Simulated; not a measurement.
Computed with DFT PBE, scalar-relativistic, plane waves, PAW. Several structures of TaGe3W2 were relaxed, and the powder pattern of one of them was computed from 10° to 70° in 2θ (λ = 1.5406 Å; lines under 1 % are left out).

Cu Kα1 powder pattern (kinematic, no thermal factors).
```tsv
2θ (°)	relative intensity
17.57	97
24.45	27
26.01	7
26.49	1
34.84	100
35.58	47
36.00	4
36.36	5
39.28	55
43.64	12
44.30	1
50.10	36
50.65	70
50.97	2
53.51	23
54.55	6
56.51	6
57.31	2
58.06	2
62.95	37
63.46	2
66.38	13
68.59	6
69.53	1
```

Task: Which structure gives it?
A. Space group P6/mmm (No. 191), hexagonal, a = 5.390 Å, c = 4.194 Å. Around Ta lie 6 Ge at 2.69 Å; around Ge lie 4 W at 2.61 Å, 4 Ge at 2.69 Å and 2 Ta at 2.69 Å; around W lie 6 Ge at 2.61 Å and 3 W at 3.11 Å.
B. Space group Cmcm (No. 63), orthorhombic, a = 9.734 Å, b = 9.233 Å, c = 4.373 Å. Ta has 7 Ge at 2.59–2.77 Å, 2 Ta at 3.14 Å, 2 W at 3.25 Å and 4 W at 3.60 Å; around Ge on a site of symmetry m lie 4 W at 2.56–2.70 Å, 3 Ta at 2.66–2.77 Å, 2 Ge at 2.88 Å, 1 Ge at 3.18 Å and 1 Ge at 3.37 Å; W has 7 Ge at 2.56–2.73 Å, 3 W at 3.13–3.23 Å, 1 Ta at 3.25 Å, 2 Ta at 3.60 Å and 2 W at 3.62 Å; 1 more site not described.
C. Space group P4/mmm (No. 123), tetragonal, a = 3.638 Å, c = 10.085 Å. Around Ta lie 6 Ge at 2.57–2.60 Å; Ge on a site of symmetry 4mm is surrounded by 1 W at 2.44 Å and 1 Ta at 2.60 Å; W on its first site has 2 Ge at 2.44 Å and 4 W at 2.57 Å; 2 more sites not described.

Result: C. Its strongest line, at 2θ = 34.84°, has d = λ/(2 sin θ) = 2.573 Å and is the (1 1 0) reflection of the conventional P4/mmm cell with a = 3.638 Å, c = 10.085 Å. The others have their strongest lines at 44.4° (A); 35.8° (B).

The cells needn't be stable.
